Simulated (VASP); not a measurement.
Crystal: KRuO2.

```
CELL_PARAMETERS angstrom
3.17006 0.00000 0.00000
0.00000 3.17006 0.00000
0.00000 0.00000 6.56205
ATOMIC_POSITIONS crystal
K 0.00000 0.00000 0.50000
Ru 0.00000 0.00000 0.00000
O 0.50000 0.50000 0.26445
O 0.50000 0.50000 0.73555
```

The cell was built by a generator and needn't be a form met in nature.

```yaml
Program: VASP 6.6.1
Task: relaxation of cell and atoms
Functional: PBE
Potentials_or_basis: VASP PAW PBE potentials, release 64 (K_sv, Ru_pv, O)
Cutoff: 520 eV
k_mesh: 5 × 5 × 3
Occupations: gaussian, width 0.15 eV
Spin: no spin polarisation
```

At the start: pressure -17.0 GPa; volume 16.49 Å³/atom.

Question: How do energy, volume and symmetry change on relaxing?

Answer: Over 14 steps the energy falls by 987.8 meV/atom and the volume is 12.04 Å³/atom (-26.9 %); space group P4/mmm (No. 123, to 0.05 Å).

The path:
```
step  energy change (eV)  largest force (eV/Å)  pressure (GPa)  volume (Å³)
   1              0.0000                2.9564          -16.96        65.94
   2             -2.3472                3.7942           -8.18        50.65
   3             -2.8459                3.2964           19.87        41.99
   4             -2.9073                2.9280           40.35        40.35
   5             -3.2597                0.5129           28.18        41.08
   6             -3.9057                0.2292           -3.39        49.09
   7             -3.9084                0.2349           -2.24        48.54
   8             -3.9479                0.2308           -0.66        48.28
   9             -3.9485                0.2227           -0.09        48.18
  10             -3.9490                0.2196           -0.22        48.22
  11             -3.9490                0.2188           -0.40        48.23
  12             -3.9487                0.2192           -0.30        48.25
  13             -3.9490                0.2328           -0.17        48.24
  14             -3.9513                0.0634            0.23        48.18
```

Final structure:
```xyz
4
Lattice="2.7856 0.0000 0.0000 0.0000 2.7856 0.0000 0.0000 0.0000 6.2087" Properties=species:S:1:pos:R:3 pbc="T T T"
K     0.0000    0.0000    3.1044
Ru    0.0000    0.0000    0.0000
O     1.3928    1.3928    1.1694
O     1.3928    1.3928    5.0394
```

Caveat: the k mesh is coarse (spacing up to 0.40 Å⁻¹), so the values aren't converged; the volume moved by over 15 % at a fixed basis, so the end points are rough; an odd number of electrons without spin polarisation forces a metal; a magnetic or distorted state may lie lower; the relaxation stopped at a loose force limit of 0.08 eV/Å, so its end isn't a converged minimum.

The PBE cell relaxation behind this (4 atoms in its input) took 2.1 min on one MPI rank of Intel Xeon Platinum 8488C (Sapphire Rapids). Command: `mpirun -np 1 vasp_std > vasp.out`. The host was shared, so the time is rough.
